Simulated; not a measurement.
Method: DFT PBE, scalar-relativistic, plane waves, PAW. All cells share a 420 eV cutoff and Γ-centred k meshes spaced about 0.3 Å⁻¹ or finer (0.25 for metals, 2π included). No spin polarisation.

All energies are static (0 K, no zero-point motion).

Two forms of BaGaSiCl were relaxed alike.

A.

```
Ba Ga Si Cl
1.0
     4.14379    0.00000    0.00000
     0.00000    4.14379    0.00000
     0.00000    0.00000   11.96622
Ba Ga Si Cl
2 2 2 2
Direct
  0.00000 0.50000 0.29979
  0.50000 0.00000 0.70021
  0.00000 0.00000 0.00000
  0.50000 0.50000 0.00000
  0.00000 0.50000 0.87121
  0.50000 0.00000 0.12879
  0.00000 0.50000 0.57969
  0.50000 0.00000 0.42031
```

B.

```
Ba Ga Si Cl
1.0
     4.76259    0.00000    0.00000
     0.00000    4.76259    0.00000
     0.00000    0.00000    9.51231
Ba Ga Si Cl
2 2 2 2
Direct
  0.00000 0.50000 0.70537
  0.50000 0.00000 0.29463
  0.00000 0.50000 0.11336
  0.50000 0.00000 0.88663
  0.00000 0.00000 0.00000
  0.50000 0.50000 0.00000
  0.00000 0.00000 0.50000
  0.50000 0.50000 0.50000
```

Question: Which would you expect to be lower, and how large is the difference?

Answer: A is lower, by 36 meV/atom. A has space group P4/nmm (No. 129), 25.7 Å³/atom and no gap on its mesh; B has space group P4/nmm (No. 129), 27.0 Å³/atom and no gap. Counting Ba, Ga or Si atoms around Cl (for each partner element, those within 1.25 times its shortest distance or 1.15 times the sum of covalent radii, where it is the nearest in units of that sum or under 1.3), A has Cl 5 and B has Cl 4. The denser one is the lower, and pressure would at first widen the difference. In A, Ba has 5 Cl at 3.27–3.35 Å and 4 Si at 3.57 Å; around Ga lie 4 Si at 2.58 Å and 4 Ga at 2.93 Å; around Si lie 4 Ga at 2.58 Å, 1 Cl at 3.49 Å and 4 Ba at 3.57 Å; around Cl lie 5 Ba at 3.27–3.35 Å, 1 Si at 3.49 Å, 4 Cl at 3.50 Å and 4 Cl at 4.14 Å. In B, around Ba lie 4 Cl at 3.08 Å, 4 Si at 3.68 Å and 5 Ga at 3.78–3.88 Å; Ga has 4 Si at 2.61 Å and 5 Ba at 3.78–3.88 Å; Si has 4 Ga at 2.61 Å, 4 Si at 3.37 Å and 4 Ba at 3.68 Å; Cl is surrounded by 4 Ba at 3.08 Å and 4 Cl at 3.37 Å. Both come from trial cells of a structure search.

The zero gap of P4/nmm at 25.7 Å³/atom may come from the functional, which often closes small gaps. With atoms moved at random, A came back. B had no clear such test and can be a saddle point.

Wall-clock times, where recorded: PBE cell relaxation (2 runs, 8 atoms), 3 to 16 min each on one thread; PBE phonon run, 22 min on 3 threads. They ran on Arm Neoverse N1. Launch command of the longest: `dft run input.yaml --threads 3 --pin off --max-ram 7680MiB --backend cpu --events-out ev --progress --plain --runs-dir out`. The times give a sense of scale, and aren't a controlled comparison. The hosts were shared, and the program was a development build.
